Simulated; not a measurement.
This run works on a generated trial structure, not on a known crystal.

Input and command of a plane-wave DFT calculation:

```yaml
crystal:
  lattice:
    - [-0.0105046795, 3.6501369405, -0.0234485695]
    - [-0.0184142888, -0.0433840797, 6.7239571336]
    - [7.1782515369, -0.021009359, -0.0199054]
  atoms:
    - { symbol: V, position: [0.4816420886, -0.0159346015, 0.252212445] }
    - { symbol: V, position: [0.441522522, 0.0475434433, 0.7676830928] }
    - { symbol: V, position: [0.0281630505, 0.0273853491, -0.0164274245] }
    - { symbol: V, position: [0.0390965249, 0.0081744875, 0.4978686786] }
    - { symbol: Se, position: [0.041902069, 0.2379065255, 0.2698078778] }
    - { symbol: Se, position: [1.0140484026, 0.1933789232, 0.7369076843] }
    - { symbol: Se, position: [0.5143323642, 0.7215405528, 0.0130272494] }
    - { symbol: Se, position: [0.4392929781, 0.78000532, 0.4789203967] }
basis:
  ecutwfc: 420
kpoints:
  mp_grid: { grid: [6, 4, 4] }
hamiltonian:
  xc: pbe
scf:
  occupations: { method: gaussian, width: 0.2 }
  lower_state_search: "off"
output:
  forces: true
  stress: true
  eigenvalues: true
relax:
  adjacent_minimum: "off"
  f_tol: 0.025
  max_steps: 60
  cell: { stress_tol: 0.25 }
```

```bash
dft run input.yaml --threads 1 --pin off --max-ram 2560MiB --backend cpu --events-out ev --progress --plain --runs-dir out
```

Processor: Intel(R) Xeon(R) Platinum 8488C (Sapphire Rapids), 1 thread, on a host shared with other jobs.

Question: How long does it run, and how much memory does it take?

Answer: About 9.4 min, peak memory 0.87 GiB. It solves 70 bands at 52 k points (after reduction by symmetry) with about 3585 plane waves (on the last cell), in 78 SCF iterations over 11 ionic steps.
